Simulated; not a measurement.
Relaxed sheet of ZnO (a trial structure of the antiPbO type), cell area A = 15.102 Å²:

```
Zn O
1.0
     3.88612    0.00000    0.00000
     0.00000    3.88612    0.00000
     0.00000    0.00000   30.00000
Zn O
2 2
Direct
  0.00000 0.00000 0.50000
  0.50000 0.50000 0.50000
  0.00000 0.50000 0.51794
  0.50000 0.00000 0.48206
```

Computed with DFT PBE+D3(BJ), scalar-relativistic, plane waves, PAW. Plane waves to 420 eV, a k mesh through Γ of 8×8×1 on the computed 4-atom cell and Gaussian smearing (0.02 eV); no spin polarisation. The sheet is isolated along c (Coulomb cut-off).

Under biaxial strain, atoms relaxed, stress positive in compression; ΔE is the free energy at this smearing, of which the stress is the derivative:

```
strain (%)  σxx (N/m)  σyy (N/m)  ΔE (meV/cell) thickness (Å)
        -2      1.410      1.410          25.31          1.265
        +2     -1.328     -1.328          25.10          0.863
```

Task: Which in-plane elastic constants follow from the stresses?

Result: With εxx = εyy = ε the tension along x is (C11 + C12)ε. The central difference gives C11 + C12 = (1.410 − (-1.328))/0.04 = 68.5 N/m and C22 + C12 = 68.5 N/m. The layer modulus for a change of area, (C11 + C22 + 2C12)/4, is 34.2 N/m.

Task: Do the energies agree?

Result: The second difference [ΔE(−ε) + ΔE(+ε)]/(A·ε²) = (25.31 + 25.10) meV/(15.102 Å² × 0.0004) × 16.02 N/m per eV/Å² = 133.7 N/m should equal C11 + C22 + 2C12 = 136.9 N/m; they differ by 2.3 %, so the constants are uncertain by about that much (finite strain steps and the basis changing with the cell). The stress in compression and in tension differ in size because of the third-order constants.

Task: The unstrained thickness between the outer atoms is 1.076 Å. How does it respond?

Result: d ln t/dε = (0.863 − 1.265)/(1.076 × 0.04) = -9.34: the sheet thins as it is stretched, as its bonds turn towards the plane.

The sheet gives way to uniform in-plane strain mainly by changing its buckling. Each Zn lies in a flattened tetrahedron of O, so stretching the cell can open the Zn–O–Zn and O–Zn–O angles, which costs less than lengthening the polar Zn–O bonds. The thickness response of -9.34 is large because the bonds already lie close to the plane, where a small tilt changes the height strongly. It is still weaker than rigid bonds would require, so the bonds also lengthen somewhat under tension. This shared response probably keeps the layer modulus at a modest 34.2 N/m; in a flat honeycomb sheet, uniform stretching has to lengthen the bonds directly. If the sheet were pulled until nearly flat, this soft route would be used up and bond stretching should take over. The positive modulus shows resistance to a uniform change of area, but equal biaxial strain cannot separate C11 from C12 or test stability against shear.

Wall-clock times with 4 atoms in the input, where recorded: PBE+D3(BJ) cell relaxation, 7.9 s on 2 threads of Intel Xeon 6975P-C (Granite Rapids); PBE+D3(BJ) relaxation (5 runs), 33 to 55 s each on 2 threads of Intel Xeon Platinum 8375C (Ice Lake). Launch command: `dft run input.yaml --threads 2 --pin off --max-ram 5120MiB --backend cpu --events-out ev --progress --plain --runs-dir out`. This isn't a like-for-like benchmark. The hosts were shared with other jobs. The program was a development build.
